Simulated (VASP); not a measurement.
# MnS: magnetic anisotropy

MnS, P6_3mc (no. 186), 4 atoms in the cell. LDA, spin-orbit coupling, magnetic anisotropy; PAW potentials Mn_pv, S (LDA set).

Method: fixed density (force theorem); Directions run: 2; U: none; Moments started: parallel.

## Input

INCAR.step1:
```
SYSTEM = MnS
ALGO     = Normal         ! electronic algorithm
EDIFF    = 1E-8           ! SCF threshold, eV
ENCUT    = 450            ! plane-wave cutoff, eV
GGA      = CA             ! functional
GGA_COMPAT= .FALSE.      
ISMEAR   = 0              ! smearing method
ISPIN    = 2              ! spin polarisation
ISYM     = 2            
LASPH    = .TRUE.         ! aspherical terms in the spheres
LCHARG   = .TRUE.         ! write CHGCAR
LMAXMIX  = 4              ! l up to which the mixer works
LORBIT   = 11             ! projections on sites
LREAL    = .FALSE.        ! projectors in reciprocal space
LWAVE    = .FALSE.        ! write WAVECAR
MAGMOM   = 5 5 0 0        ! initial moments
NBANDS   = 29             ! bands
NELM     = 200            ! most SCF steps
PREC     = Accurate       ! precision mode
SIGMA    = 0.05           ! smearing width, eV
VOSKOWN  = 1             
```

INCAR.step2, as INCAR.step1 but for:
```
- ISPIN = 2
- ISYM = 2
- LCHARG = .TRUE.
- MAGMOM = 5 5 0 0
- NBANDS = 29
+ ICHARG = 11
+ ISYM = -1
+ LCHARG = .FALSE.
+ LORBMOM = .TRUE.
+ LSORBIT = .TRUE.
+ MAGMOM = 0 0 5 0 0 5 0 0 0 0 0 0
+ NBANDS = 58
+ SAXIS = 0 0 1
```

INCAR.step3, as INCAR.step2 but for:
```
- SAXIS = 0 0 1
+ SAXIS = 1 0 0
```

KPOINTS:
```
k-points
0
Gamma
  7 7 4
```

POSCAR:
```
MnS
1.0
    3.9535769233      0.0000000000      0.0000000000
   -1.9767884617      3.4238980514      0.0000000000
    0.0000000000      0.0000000000      6.3425288600
Mn S
2 2
Direct
    0.6666666667      0.3333333333      0.4988446700
    0.3333333333      0.6666666667      0.9988446700
    0.3333333333      0.6666666667      0.6261543000
    0.6666666667      0.3333333333      0.1261543000
```

Commands (each step's output is kept before the next begins):
```
cat potpaw_LDA.64/Mn_pv/POTCAR potpaw_LDA.64/S/POTCAR > POTCAR
cp INCAR.step1 INCAR
mpirun -np 8 vasp_std > vasp.out
cp INCAR.step2 INCAR
mpirun -np 8 vasp_ncl > vasp.out
cp INCAR.step3 INCAR
mpirun -np 8 vasp_ncl > vasp.out
```

## Result

- Largest energy difference between the axes (meV per magnetic atom): 0.06
- Spin moment (muB per cell): 9.68

Energy by direction of the moments:

| Axis (Cartesian) | Energy (meV per magnetic atom) | Orbital moments (muB) |
|---|---|---|
| 0.00 0.00 1.00 | 0.000 | 0.006 0.006 0.000 0.000 |
| 1.00 0.00 0.00 | -0.058 | 0.011 0.011 0.001 0.001 |

The moments started parallel.

Limits: Only parallel moments were run, and another order may be the real one; the mesh and smearing weren't varied, so small differences aren't settled; the dipole interaction of the moments (shape anisotropy) isn't included.

VASP 6.6.1 took 205 s on 8 cores (Intel Xeon 6975P-C (Granite Rapids)), a shared host.
